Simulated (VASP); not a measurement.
Write the native input for VASP 6.6.1 that does the following.

* Task: single point
* Functional: PBE
* Potentials or basis: VASP PAW PBE potentials, release 64 (H, Mo_sv)
* Cutoff: 520 eV
* k mesh: 8 × 8 × 8
* Occupations: fermi-dirac, width 0.05 eV
* Spin: no spin polarisation
* Further INCAR settings: ALGO = Normal; EDIFF = 1e-07; NBANDS = 17

The structure of MoH4 lies in POSCAR:

```
MoH4
1.0
   -2.5371941600      2.5371941600      2.5371941600
    2.5371941600     -2.5371941600      2.5371941600
    2.5371941600      2.5371941600     -2.5371941600
H Mo
4 1
Direct
    0.0000000000      0.0000000000      0.7463128600
    0.7463128600      0.0000000000      0.0000000000
    0.0000000000      0.7463128600      0.0000000000
    0.2536871400      0.2536871400      0.2536871400
    0.0000000000      0.0000000000      0.0000000000
```

The cell was built by a generator and needn't be a form met in nature.

One way to write it, as run:

INCAR

```
PREC = Accurate ; ENCUT = 520
EDIFF = 1E-7 ; ISMEAR = -1
SIGMA = 0.05 ; LREAL = F
LASPH = T ; NELM = 80
ALGO = Normal ; ISIF = 2
LWAVE = F ; LCHARG = F
GGA = PE ; NBANDS = 17
```

KPOINTS

```
regular mesh
0
Gamma
  8 8 8
```

Potentials or basis: VASP PAW PBE potentials, release 64 (H, Mo_sv).

Command:

```sh
$ cat potpaw_PBE.64/H/POTCAR potpaw_PBE.64/Mo_sv/POTCAR > POTCAR
$ mpirun -np 1 vasp_std > vasp.out
```

It gave:

```
Pressure               : 96.6 GPa
Largest force          : 27.278 eV/Å
Band gap on the k mesh : none (metal or under the smearing width)
```

Caveat: the pressure on the cell as given is tens of GPa; forces of over 1 eV/Å show positions far from the minimum, so gaps and moduli don't describe the material at rest.

It took 21 s on 1 thread of Intel(R) Xeon(R) Platinum 8488C (Sapphire Rapids), with other jobs on the host, peak memory 0.21 GiB.
